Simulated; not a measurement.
# How the conductance of Zr/AlN/Zr changes with thickness, part 5 of 7

How fast does the current through Zr/AlN/Zr fall with each added layer? Both electrodes are Zr hcp(0001); the barrier is AlN zinc blende(111) (whole bilayers). In the first transport cell, after relaxation, the nearest pair of electrode and barrier is Zr–N at 2.11 Å, along the normal, at the lower face and Zr–Al at 3.28 Å, at a slant, at the upper one. All share a net of side 3.171 Å, which strains the lower electrode by -1.8 % and the barrier by +1.9 %, against typed lattice constants near PBE's. The first steps treat the bulk electrodes alone.

PBE DFT, plane waves, PAW files (the session's first sound run).

So far, transmission at the Fermi level (a spin, zone mean): step 4 (the open system: T(E)) 9.6e-4; step 5 (conductance on a fine mesh, atomic planes in the barrier 4, gap between the …) 0.00962; step 6 (conductance on a fine mesh, 28 atoms) 0.00122. Also channels of the lower lead: step 4 0.701; step 6 0.666.

## 8. Conductance on a fine mesh, atomic planes in the barrier 12, gap between the electrodes 18.14 Å

Level of this step: PBE DFT, plane waves, PAW files; ballistic transmission by layer matching between semi-infinite leads.

System of this step: Zr/AlN/Zr. The cell holds 34 atoms: 22 Zr, 6 N and 6 Al. Cell: a = 3.171 Å, b = 3.171 Å, c = 84.868 Å, α = 90.0°, β = 90.0°, γ = 120.0°. Regions: left electrode, 11 atoms (11 Zr); barrier, 12 atoms (6 N and 6 Al); right electrode, 11 atoms (11 Zr). Vacuum lies along c.

Barrier layers are added or taken out in the middle, and the relaxed faces stay.

Contents of input.yaml:

```yaml
crystal:
  lattice:
    - [3.171, 0.0, 0.0]
    - [-1.5855, 2.7461665554, 0.0]
    - [0.0, 0.0, 84.8675898399]
  atoms:
    - { symbol: Zr, position: [0.33333333, 0.66666667, 0.082481428] }
    - { symbol: Zr, position: [0.0, 0.0, 0.1134737246] }
    - { symbol: Zr, position: [0.33333333, 0.66666667, 0.1444660212] }
    - { symbol: Zr, position: [0.0, 0.0, 0.1754583179] }
    - { symbol: Zr, position: [0.33333333, 0.66666667, 0.2064506145] }
    - { symbol: Zr, position: [0.0, 0.0, 0.2374429111] }
    - { symbol: Zr, position: [0.33333333, 0.66666667, 0.2684352077] }
    - { symbol: Zr, position: [0.0, 0.0, 0.2994275044] }
    - { symbol: Zr, position: [0.33333333, 0.66666667, 0.330419801] }
    - { symbol: Zr, position: [0.0, 0.0, 0.3614120976] }
    - { symbol: Zr, position: [0.33333333, 0.66666667, 0.3946401071] }
    - { symbol: "N", position: [0.33333333, 0.66666667, 0.419555986] }
    - { symbol: Al, position: [0.66666667, 0.33333333, 0.4265816024] }
    - { symbol: "N", position: [0.66666667, 0.33333333, 0.4490223248] }
    - { symbol: Al, position: [0.0, 0.0, 0.4563971745] }
    - { symbol: "N", position: [0.0, 0.0, 0.4788423665] }
    - { symbol: Al, position: [0.33333333, 0.66666667, 0.4862172162] }
    - { symbol: "N", position: [0.33333333, 0.66666667, 0.5086624083] }
    - { symbol: Al, position: [0.66666667, 0.33333333, 0.5160372579] }
    - { symbol: "N", position: [0.66666667, 0.33333333, 0.53848245] }
    - { symbol: Al, position: [0.0, 0.0, 0.5458572996] }
    - { symbol: "N", position: [0.0, 0.0, 0.5683024917] }
    - { symbol: Al, position: [0.33333333, 0.66666667, 0.5762787473] }
    - { symbol: Zr, position: [0.66666667, 0.33333333, 0.6083574027] }
    - { symbol: Zr, position: [0.33333333, 0.66666667, 0.6385879024] }
    - { symbol: Zr, position: [0.66666667, 0.33333333, 0.669580199] }
    - { symbol: Zr, position: [0.33333333, 0.66666667, 0.7005724956] }
    - { symbol: Zr, position: [0.66666667, 0.33333333, 0.7315647923] }
    - { symbol: Zr, position: [0.33333333, 0.66666667, 0.7625570889] }
    - { symbol: Zr, position: [0.66666667, 0.33333333, 0.7935493855] }
    - { symbol: Zr, position: [0.33333333, 0.66666667, 0.8245416821] }
    - { symbol: Zr, position: [0.66666667, 0.33333333, 0.8555339788] }
    - { symbol: Zr, position: [0.33333333, 0.66666667, 0.8865262754] }
    - { symbol: Zr, position: [0.66666667, 0.33333333, 0.917518572] }
kpoints:
  mp_grid: { grid: [12, 12, 1] }
scf:
  occupations: { method: fermi_dirac, width: 0.1 }
  max_iter: 150
hamiltonian:
  xc: pbe
output:
  transmission:
    kmesh: [30, 30]
    e_range: [-0.26, 0.27]
    de: 0.0375
    leads: [[4, 6], [28, 30]]
```

The run is started by

```
dft run input.yaml --threads 4 --pin off --max-ram 12288MiB --backend cpu --events-out ev --progress --plain --runs-dir out
```

Numbers of over 12 decimals in the logs are rounded to 6 here.

The program printed:

```text
[...]
Crystal: 34 atoms, lattice volume = 739.035 Å³
Basis set: ecut = 420 eV, 14419 PW (Γ)
Bands: 190, of which v1, the nominal top of the filled ones, is band 156 counted from 1 (155 counted from 0)
Symmetry: 6 space group operations
[...]
k-points: 19 of 144 (time reversal used)
[...]
channels       : 6.655556e-1 a spin
[...]
slowest decay  : 0.0090 /Å at (0.1667, 0.0333)
[...]
filled         : 38.2 meV under the level at which it is neutral
    channels       : 6.455556e-1 a spin
[...]
slowest decay  : 0.0141 /Å at (0.2000, 0.1667)
  junction   : crystal 0 to crystal 1, 19.53 to 61.47 Å
    transmission   : 5.720897e-6 a spin
[...]
resistance     : 1.9163e2 Ω µm² beyond half of each lead's own
[key lines of the parts left out:]
SCF converged after 11 iterations
Free energy (F): -97586.811804 eV
Fermi energy:    10.682290 eV
```

Elapsed: 7.2 min, on 4 threads of Arm Neoverse V2, shared host; peak memory 3.8 GiB; 21 min of CPU time.

One spin. Transmission, zone mean against energy, zero at the Fermi level:

```tsv
energy (eV)	transmission, zone mean
-0.260	1.5e-5
-0.223	1.2e-5
-0.185	1.1e-5
-0.147	9.5e-6
-0.110	8.2e-6
-0.072	7.2e-6
-0.035	6.4e-6
0.003	5.7e-6
0.040	5.2e-6
0.077	5.4e-6
0.115	4.9e-6
0.152	5.2e-6
0.190	5.8e-6
0.228	7.1e-6
0.265	9.3e-6
```

G = 5.2e9 S/m² (1/G = 192 Ω µm²), 0.029 times the step before of this kind. Apart from band edges and resonances, the largest error estimate is 51 %, from the leads' potential steps. For edges and narrow resonances that could lie between the energies solved the program puts 232 %, while dropping every other energy moves G by 0.2 %. In the worse lead the potential repeats within 64 meV, which the program flags as too much for a lead, so G carries that doubt.

## 9. Conductance, atomic planes in the barrier 14, gap between the electrodes 20.67 Å

System of this step: Zr/AlN/Zr. The cell holds 36 atoms: 22 Zr, 7 N and 7 Al. Cell: a = 3.171 Å, b = 3.171 Å, c = 87.398 Å, α = 90.0°, β = 90.0°, γ = 120.0°. Regions: left electrode, 11 atoms (11 Zr); barrier, 14 atoms (7 N and 7 Al); right electrode, 11 atoms (11 Zr). Vacuum lies along c.

Barrier layers are added or taken out in the middle, and the relaxed faces stay.

Contents of input.yaml:

```yaml
crystal:
  lattice:
    - [3.171, 0.0, 0.0]
    - [-1.5855, 2.7461665554, 0.0]
    - [0.0, 0.0, 87.3983449093]
  atoms:
    - { symbol: Zr, position: [0.33333333, 0.66666667, 0.0800930499] }
    - { symbol: Zr, position: [0.0, 0.0, 0.1101879164] }
    - { symbol: Zr, position: [0.33333333, 0.66666667, 0.1402827828] }
    - { symbol: Zr, position: [0.0, 0.0, 0.1703776493] }
    - { symbol: Zr, position: [0.33333333, 0.66666667, 0.2004725157] }
    - { symbol: Zr, position: [0.0, 0.0, 0.2305673822] }
    - { symbol: Zr, position: [0.33333333, 0.66666667, 0.2606622486] }
    - { symbol: Zr, position: [0.0, 0.0, 0.2907571151] }
    - { symbol: Zr, position: [0.33333333, 0.66666667, 0.3208519815] }
    - { symbol: Zr, position: [0.0, 0.0, 0.350946848] }
    - { symbol: Zr, position: [0.33333333, 0.66666667, 0.3832126888] }
    - { symbol: "N", position: [0.33333333, 0.66666667, 0.4074070896] }
    - { symbol: Al, position: [0.66666667, 0.33333333, 0.4142292684] }
    - { symbol: "N", position: [0.66666667, 0.33333333, 0.4360201847] }
    - { symbol: Al, position: [0.0, 0.0, 0.4431814841] }
    - { symbol: "N", position: [0.0, 0.0, 0.4649767407] }
    - { symbol: Al, position: [0.33333333, 0.66666667, 0.4721380401] }
    - { symbol: "N", position: [0.33333333, 0.66666667, 0.4939332967] }
    - { symbol: Al, position: [0.66666667, 0.33333333, 0.5010945961] }
    - { symbol: "N", position: [0.66666667, 0.33333333, 0.5228898527] }
    - { symbol: Al, position: [0.0, 0.0, 0.5300511521] }
    - { symbol: "N", position: [0.0, 0.0, 0.5518464088] }
    - { symbol: Al, position: [0.33333333, 0.66666667, 0.5590077082] }
    - { symbol: "N", position: [0.33333333, 0.66666667, 0.5808029648] }
    - { symbol: Al, position: [0.66666667, 0.33333333, 0.5885482555] }
    - { symbol: Zr, position: [0.0, 0.0, 0.6196980235] }
    - { symbol: Zr, position: [0.66666667, 0.33333333, 0.649053152] }
    - { symbol: Zr, position: [0.0, 0.0, 0.6791480185] }
    - { symbol: Zr, position: [0.66666667, 0.33333333, 0.7092428849] }
    - { symbol: Zr, position: [0.0, 0.0, 0.7393377514] }
    - { symbol: Zr, position: [0.66666667, 0.33333333, 0.7694326178] }
    - { symbol: Zr, position: [0.0, 0.0, 0.7995274843] }
    - { symbol: Zr, position: [0.66666667, 0.33333333, 0.8296223507] }
    - { symbol: Zr, position: [0.0, 0.0, 0.8597172172] }
    - { symbol: Zr, position: [0.66666667, 0.33333333, 0.8898120836] }
    - { symbol: Zr, position: [0.0, 0.0, 0.9199069501] }
kpoints:
  mp_grid: { grid: [12, 12, 1] }
scf:
  occupations: { method: fermi_dirac, width: 0.1 }
  max_iter: 150
hamiltonian:
  xc: pbe
output:
  transmission:
    kmesh: [30, 30]
    e_range: [-0.26, 0.27]
    de: 0.0375
    leads: [[4, 6], [30, 32]]
```

The program printed:

```text
[...]
Crystal: 36 atoms, lattice volume = 761.073 Å³
Basis set: ecut = 420 eV, 14849 PW (Γ)
Bands: 196, of which v1, the nominal top of the filled ones, is band 160 counted from 1 (159 counted from 0)
Symmetry: 6 space group operations
[...]
k-points: 19 of 144 (time reversal used)
[...]
channels       : 6.655556e-1 a spin
[...]
slowest decay  : 0.0090 /Å at (0.1667, 0.0333)
[...]
filled         : 38.2 meV under the level at which it is neutral
    channels       : 6.455556e-1 a spin
[...]
slowest decay  : 0.0141 /Å at (0.2000, 0.1667)
  junction   : crystal 0 to crystal 1, 19.53 to 64.00 Å
    transmission   : 1.055762e-6 a spin
[...]
resistance     : 1.0428e3 Ω µm² beyond half of each lead's own
[key lines of the parts left out:]
SCF converged after 11 iterations
Free energy (F): -98511.001114 eV
Fermi energy:    10.618643 eV
```

Wall time 7.8 min (4 threads); peak memory 4 GiB.

One spin. Transmission, zone mean against energy, zero at the Fermi level:

```tsv
energy (eV)	transmission, zone mean
-0.260	2.5e-6
-0.223	2.1e-6
-0.185	1.8e-6
-0.147	1.6e-6
-0.110	1.5e-6
-0.072	1.3e-6
-0.035	1.2e-6
0.003	1.1e-6
0.040	9.7e-7
0.077	9.1e-7
0.115	8.7e-7
0.152	8.9e-7
0.190	9.5e-7
0.228	1.1e-6
0.265	1.4e-6
```

G = 9.6e8 S/m² (1/G = 1043 Ω µm²), 0.18 times the step before of this kind. Apart from band edges and resonances, the largest error estimate is 44 %, from the leads' potential steps. For edges and narrow resonances that could lie between the energies solved the program puts 1918 %, while dropping every other energy moves G by 1 %. In the worse lead the potential repeats within 64 meV, which the program flags as too much for a lead, so G carries that doubt.

## 10. Conductance, atomic planes in the barrier 16, gap between the electrodes 23.2 Å

System of this step: Zr/AlN/Zr. The cell holds 38 atoms: 22 Zr, 8 N and 8 Al. Its edges and angles: a = 3.171 Å, b = 3.171 Å, c = 89.929 Å, α = 90.0°, β = 90.0°, γ = 120.0°. Regions: left electrode, 11 atoms (11 Zr); barrier, 16 atoms (8 N and 8 Al); right electrode, 11 atoms (11 Zr). Vacuum lies along c.

Barrier layers are added or taken out in the middle, and the relaxed faces stay.

Contents of input.yaml:

```yaml
crystal:
  lattice:
    - [3.171, 0.0, 0.0]
    - [-1.5855, 2.7461665554, 0.0]
    - [0.0, 0.0, 89.9290999787]
  atoms:
    - { symbol: Zr, position: [0.33333333, 0.66666667, 0.0778390977] }
    - { symbol: Zr, position: [0.0, 0.0, 0.1070870444] }
    - { symbol: Zr, position: [0.33333333, 0.66666667, 0.136334991] }
    - { symbol: Zr, position: [0.0, 0.0, 0.1655829376] }
    - { symbol: Zr, position: [0.33333333, 0.66666667, 0.1948308843] }
    - { symbol: Zr, position: [0.0, 0.0, 0.2240788309] }
    - { symbol: Zr, position: [0.33333333, 0.66666667, 0.2533267776] }
    - { symbol: Zr, position: [0.0, 0.0, 0.2825747242] }
    - { symbol: Zr, position: [0.33333333, 0.66666667, 0.3118226709] }
    - { symbol: Zr, position: [0.0, 0.0, 0.3410706175] }
    - { symbol: Zr, position: [0.33333333, 0.66666667, 0.3724284437] }
    - { symbol: "N", position: [0.33333333, 0.66666667, 0.3959419737] }
    - { symbol: Al, position: [0.66666667, 0.33333333, 0.4025721649] }
    - { symbol: "N", position: [0.66666667, 0.33333333, 0.4237498485] }
    - { symbol: Al, position: [0.0, 0.0, 0.430709617] }
    - { symbol: "N", position: [0.0, 0.0, 0.4518915187] }
    - { symbol: Al, position: [0.33333333, 0.66666667, 0.4588512871] }
    - { symbol: "N", position: [0.33333333, 0.66666667, 0.4800331888] }
    - { symbol: Al, position: [0.66666667, 0.33333333, 0.4869929573] }
    - { symbol: "N", position: [0.66666667, 0.33333333, 0.508174859] }
    - { symbol: Al, position: [0.0, 0.0, 0.5151346275] }
    - { symbol: "N", position: [0.0, 0.0, 0.5363165291] }
    - { symbol: Al, position: [0.33333333, 0.66666667, 0.5432762976] }
    - { symbol: "N", position: [0.33333333, 0.66666667, 0.5644581993] }
    - { symbol: Al, position: [0.66666667, 0.33333333, 0.5714179678] }
    - { symbol: "N", position: [0.66666667, 0.33333333, 0.5925998695] }
    - { symbol: Al, position: [0.0, 0.0, 0.6001271948] }
    - { symbol: Zr, position: [0.33333333, 0.66666667, 0.6304003563] }
    - { symbol: Zr, position: [0.0, 0.0, 0.6589293825] }
    - { symbol: Zr, position: [0.33333333, 0.66666667, 0.6881773291] }
    - { symbol: Zr, position: [0.0, 0.0, 0.7174252758] }
    - { symbol: Zr, position: [0.33333333, 0.66666667, 0.7466732224] }
    - { symbol: Zr, position: [0.0, 0.0, 0.7759211691] }
    - { symbol: Zr, position: [0.33333333, 0.66666667, 0.8051691157] }
    - { symbol: Zr, position: [0.0, 0.0, 0.8344170624] }
    - { symbol: Zr, position: [0.33333333, 0.66666667, 0.863665009] }
    - { symbol: Zr, position: [0.0, 0.0, 0.8929129556] }
    - { symbol: Zr, position: [0.33333333, 0.66666667, 0.9221609023] }
kpoints:
  mp_grid: { grid: [12, 12, 1] }
scf:
  occupations: { method: fermi_dirac, width: 0.1 }
  max_iter: 150
hamiltonian:
  xc: pbe
output:
  transmission:
    kmesh: [30, 30]
    e_range: [-0.26, 0.27]
    de: 0.0375
    leads: [[4, 6], [32, 34]]
```

The program printed:

```text
[...]
Crystal: 38 atoms, lattice volume = 783.111 Å³
Basis set: ecut = 420 eV, 15241 PW (Γ)
Bands: 202, of which v1, the nominal top of the filled ones, is band 164 counted from 1 (163 counted from 0)
Symmetry: 6 space group operations
[...]
k-points: 19 of 144 (time reversal used)
[...]
channels       : 6.655556e-1 a spin
[...]
slowest decay  : 0.0090 /Å at (0.1667, 0.0333)
[...]
filled         : 38.2 meV under the level at which it is neutral
    channels       : 6.455556e-1 a spin
[...]
slowest decay  : 0.0141 /Å at (0.2000, 0.1667)
  junction   : crystal 0 to crystal 1, 19.53 to 66.53 Å
    transmission   : 2.184721e-7 a spin
[...]
resistance     : 5.0227e3 Ω µm² beyond half of each lead's own
[key lines of the parts left out:]
SCF converged after 12 iterations
Free energy (F): -99435.190805 eV
Fermi energy:    10.558636 eV
```

It took 8.2 min on 4 threads; peak memory 4.3 GiB; 25 min of CPU time.

One spin. Transmission, zone mean against energy, zero at the Fermi level:

```tsv
energy (eV)	transmission, zone mean
-0.260	4.5e-7
-0.223	3.8e-7
-0.185	3.5e-7
-0.147	3.2e-7
-0.110	2.9e-7
-0.072	2.6e-7
-0.035	2.4e-7
0.003	2.2e-7
0.040	2.0e-7
0.077	2.0e-7
0.115	1.8e-7
0.152	1.8e-7
0.190	1.9e-7
0.228	2.1e-7
0.265	2.7e-7
```

G = 2.0e8 S/m² (1/G = 5023 Ω µm²), 0.21 times the step before of this kind. Apart from band edges and resonances, the largest error estimate is 38 %, from the leads' potential steps. For edges and narrow resonances that could lie between the energies solved the program puts 4683 %, while dropping every other energy moves G by 1.1 %. In the worse lead the potential repeats within 64 meV, which the program flags as too much for a lead, so G carries that doubt.

## 11. Conductance, atomic planes in the barrier 18, gap between the electrodes 25.73 Å

System of this step: Zr/AlN/Zr. The cell holds 40 atoms: 22 Zr, 9 N and 9 Al. Its edges and angles: a = 3.171 Å, b = 3.171 Å, c = 92.460 Å, α = 90.0°, β = 90.0°, γ = 120.0°. Regions: left electrode, 11 atoms (11 Zr); barrier, 18 atoms (9 N and 9 Al); right electrode, 11 atoms (11 Zr). Vacuum lies along c.

Barrier layers are added or taken out in the middle, and the relaxed faces stay.

Contents of input.yaml:

```yaml
crystal:
  lattice:
    - [3.171, 0.0, 0.0]
    - [-1.5855, 2.7461665554, 0.0]
    - [0.0, 0.0, 92.4598550481]
  atoms:
    - { symbol: Zr, position: [0.33333333, 0.66666667, 0.0757085331] }
    - { symbol: Zr, position: [0.0, 0.0, 0.1041559227] }
    - { symbol: Zr, position: [0.33333333, 0.66666667, 0.1326033123] }
    - { symbol: Zr, position: [0.0, 0.0, 0.1610507019] }
    - { symbol: Zr, position: [0.33333333, 0.66666667, 0.1894980915] }
    - { symbol: Zr, position: [0.0, 0.0, 0.2179454811] }
    - { symbol: Zr, position: [0.33333333, 0.66666667, 0.2463928707] }
    - { symbol: Zr, position: [0.0, 0.0, 0.2748402603] }
    - { symbol: Zr, position: [0.33333333, 0.66666667, 0.3032876499] }
    - { symbol: Zr, position: [0.0, 0.0, 0.3317350395] }
    - { symbol: Zr, position: [0.33333333, 0.66666667, 0.3622345582] }
    - { symbol: "N", position: [0.33333333, 0.66666667, 0.3851044901] }
    - { symbol: Al, position: [0.66666667, 0.33333333, 0.3915532038] }
    - { symbol: "N", position: [0.66666667, 0.33333333, 0.4121512247] }
    - { symbol: Al, position: [0.0, 0.0, 0.4189204946] }
    - { symbol: "N", position: [0.0, 0.0, 0.4395226181] }
    - { symbol: Al, position: [0.33333333, 0.66666667, 0.446291888] }
    - { symbol: "N", position: [0.33333333, 0.66666667, 0.4668940115] }
    - { symbol: Al, position: [0.66666667, 0.33333333, 0.4736632815] }
    - { symbol: "N", position: [0.66666667, 0.33333333, 0.494265405] }
    - { symbol: Al, position: [0.0, 0.0, 0.5010346749] }
    - { symbol: "N", position: [0.0, 0.0, 0.5216367984] }
    - { symbol: Al, position: [0.33333333, 0.66666667, 0.5284060683] }
    - { symbol: "N", position: [0.33333333, 0.66666667, 0.5490081919] }
    - { symbol: Al, position: [0.66666667, 0.33333333, 0.5557774618] }
    - { symbol: "N", position: [0.66666667, 0.33333333, 0.5763795853] }
    - { symbol: Al, position: [0.0, 0.0, 0.5831488552] }
    - { symbol: "N", position: [0.0, 0.0, 0.6037509787] }
    - { symbol: Al, position: [0.33333333, 0.66666667, 0.6110722707] }
    - { symbol: Zr, position: [0.66666667, 0.33333333, 0.6405168136] }
    - { symbol: Zr, position: [0.33333333, 0.66666667, 0.6682649605] }
    - { symbol: Zr, position: [0.66666667, 0.33333333, 0.6967123501] }
    - { symbol: Zr, position: [0.33333333, 0.66666667, 0.7251597397] }
    - { symbol: Zr, position: [0.66666667, 0.33333333, 0.7536071293] }
    - { symbol: Zr, position: [0.33333333, 0.66666667, 0.7820545189] }
    - { symbol: Zr, position: [0.66666667, 0.33333333, 0.8105019085] }
    - { symbol: Zr, position: [0.33333333, 0.66666667, 0.8389492981] }
    - { symbol: Zr, position: [0.66666667, 0.33333333, 0.8673966877] }
    - { symbol: Zr, position: [0.33333333, 0.66666667, 0.8958440773] }
    - { symbol: Zr, position: [0.66666667, 0.33333333, 0.9242914669] }
kpoints:
  mp_grid: { grid: [12, 12, 1] }
scf:
  occupations: { method: fermi_dirac, width: 0.1 }
  max_iter: 150
hamiltonian:
  xc: pbe
output:
  transmission:
    kmesh: [30, 30]
    e_range: [-0.26, 0.27]
    de: 0.0375
    leads: [[4, 6], [34, 36]]
```

The program printed:

```text
[...]
Crystal: 40 atoms, lattice volume = 805.149 Å³
Basis set: ecut = 420 eV, 15729 PW (Γ)
Bands: 208, of which v1, the nominal top of the filled ones, is band 168 counted from 1 (167 counted from 0)
Symmetry: 6 space group operations
[...]
k-points: 19 of 144 (time reversal used)
[...]
channels       : 6.655556e-1 a spin
[...]
slowest decay  : 0.0090 /Å at (0.1667, 0.0333)
[...]
filled         : 38.2 meV under the level at which it is neutral
    channels       : 6.455556e-1 a spin
[...]
slowest decay  : 0.0140 /Å at (0.2000, 0.1667)
  junction   : crystal 0 to crystal 1, 19.53 to 69.06 Å
    transmission   : 4.743308e-8 a spin
[...]
resistance     : 2.3489e4 Ω µm² beyond half of each lead's own
[key lines of the parts left out:]
SCF converged after 12 iterations
Free energy (F): -100359.380420 eV
Fermi energy:    10.501866 eV
```

It took 8.5 min on 4 threads; peak memory 4.4 GiB; 26 min of CPU time.

G = 4.3e7 S/m² (1/G = 23489 Ω µm²), 0.21 times the step before of this kind. Apart from band edges and resonances, the largest error estimate is 41 %, from the leads' potential steps. For edges and narrow resonances that could lie between the energies solved the program puts 2962 %, while dropping every other energy moves G by 1.1 %. In the worse lead the potential repeats within 64 meV, which the program flags as too much for a lead, so G carries that doubt.

[end of part 5 of 7]

[Logs are printed without paths, hosts, clocks, repeated set-up lines and the standing remarks that a program may print on its own settings, such as how far it seeks lower states.]

[Hosts, paths, dates, database ids (printed as entryN), source tags and the programs' standing remarks are cut or masked in the printed files.]
